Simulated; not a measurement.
YN (zincblende) (r2SCAN geometry), in the program:

```cif
data_structure
_symmetry_space_group_name_H-M 'F-43m'
_symmetry_Int_Tables_number 216
_cell_length_a 5.2674
_cell_length_b 5.2674
_cell_length_c 5.2674
_cell_angle_alpha 90.000
_cell_angle_beta 90.000
_cell_angle_gamma 90.000
_cell_volume 146.15
loop_
_atom_site_label
_atom_site_type_symbol
_atom_site_symmetry_multiplicity
_atom_site_Wyckoff_symbol
_atom_site_fract_x
_atom_site_fract_y
_atom_site_fract_z
_atom_site_occupancy
Y1 Y 4 a 0.00000 0.00000 0.00000 1
N1 N 4 d 0.25000 0.25000 0.75000 1
```

G0W0@PBE with 200 empty bands, a screening cutoff of 180 eV and a 6×6×6 mesh (PAW, contour deformation) gives 2.619 eV over the mesh points, from a PBE gap of 2.082 eV; it sums over 208 bands with 181 plane waves in the screening and a wave cutoff of 420 eV. G0W0 values are finite-basis, finite-mesh values. These are computed values for a spin-unpolarised cell that may be hypothetical; none is a measurement.

Q: Another run gave a Kohn-Sham gap of 2.084 eV and a G0W0 gap of 2.635 eV, summing over 208 bands with 181 plane waves in the screening and a wave cutoff of 1240 eV. What was changed?

A: Potentials of the kind norm-conserving. The wave cutoff gives it away.

Q: Estimate the gap with frequency model Godby-Needs pole.

A: 2.504 eV (-0.115 eV), from a Kohn-Sham gap of 2.082 eV.

Q: Estimate the gap with mesh 8×8×8, empty bands 59, screening cutoff 80 eV.

A: 2.328 eV (-0.291 eV), from a Kohn-Sham gap of 2.075 eV.

Q: Estimate the gap with starting point HSE06.

A: 3.142 eV (+0.523 eV), from a Kohn-Sham gap of 3.064 eV.

Run times: 5 timed runs behind this (inputs of 2 atoms) needed 9.6 to 26 s of wall time each (median 20 s), on one NVIDIA H100 GPU, with 2 threads of AMD EPYC 7R13 (Zen 3). The hosts were shared, so the times are rough. The program was a development build.
